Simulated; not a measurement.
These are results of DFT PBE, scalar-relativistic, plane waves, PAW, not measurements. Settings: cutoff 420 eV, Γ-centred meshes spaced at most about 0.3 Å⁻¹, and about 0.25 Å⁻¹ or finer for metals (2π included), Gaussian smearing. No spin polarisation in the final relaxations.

All energies are static (0 K, no zero-point motion).

Two relaxed structures of WSe₃:

A.

```
W Se
1.0
     4.62315    0.00000    0.00000
    -2.31158    4.00377    0.00000
     0.00000    0.00000    8.21564
W Se
2 6
Direct
  0.33333 0.66667 0.25000
  0.66667 0.33333 0.75000
  0.00000 0.00000 0.25000
  0.00000 0.00000 0.75000
  0.33333 0.66667 0.58081
  0.66667 0.33333 0.08081
  0.66667 0.33333 0.41919
  0.33333 0.66667 0.91919
```

B.

```
W Se
1.0
     6.70268    0.00000    0.00000
     0.00000    6.70268    0.00000
     0.00000    0.00000    6.76322
W Se
2 6
Direct
  0.50000 0.00000 0.90646
  0.00000 0.50000 0.09354
  0.25000 0.75000 0.00000
  0.75000 0.75000 0.00000
  0.75000 0.25000 0.00000
  0.25000 0.25000 0.00000
  0.50000 0.00000 0.57160
  0.00000 0.50000 0.42840
```

Question: Which form is favoured at zero pressure, and by what margin per atom?

Answer: B is lower, by 256 meV/atom. A has the anti-Na3As type, space group P6_3/mmc (No. 194), 19.0 Å³/atom and no gap on its mesh; B has space group P4/nmm (No. 129), 38.0 Å³/atom and no gap. Counting Se atoms around W (those within 1.25 times the shortest such distance or 1.15 times the sum of covalent radii; a plus sign parts nearer from farther groups), A has W 5+6 and B has W 5. Even the lower one lies +0.14 eV/atom against the reference forms of the elements (uncorrected), so neither is stable at this level. Both come from invented guesses. A third cell relaxed alike, in Pmmn, lies 0.39 eV/atom below the lower of the two.

No dispersion correction is applied, so the spacing and binding between layers, chains or molecules are poorly described (P4/nmm), and this can change margins and order among such cells. These runs have no spin–orbit coupling, which can matter for W. A magnetic state wasn't ruled out in cells without spin, among them P6_3/mmc. Cells relaxed within their symmetry can be saddle points.

B wins by 256 meV/atom even though it takes up twice the volume, so close packing is not what stabilises WSe₃ here. In B, tungsten sits in a square pyramid with bridging Se at the base and a short apical bond to a terminal Se, which suggests W–Se multiple bonding. In A, the W–Se contacts are all longer than in WSe₂, and Se atoms are pressed well inside van der Waals contact without forming real Se–Se bonds, so repulsion probably adds to the cost.

Neither cell contains Se–Se pairs, so simple electron counting gives W(VI) and selenide only. Selenide is easily oxidised by such a metal centre, which probably explains why both forms lie above the elements. Pairing of Se with reduction of W would be a natural way to lower the energy, though whether the Pmmn cell does this can't be told from its energy alone. That cell rules out B as the ground state, but its own stability against decomposition into WSe₂ and Se remains untested.

Timing: 3 of the runs behind this (PBE cell relaxation; inputs of 8 atoms) took 1.8 to 7.7 min of wall time each, on one thread of Arm Neoverse V2. Launch command: `dft run input.yaml --threads 1 --pin off --max-ram 2560MiB --backend cpu --events-out ev --progress --plain --runs-dir out`. The hosts were shared, and the program was a development build.
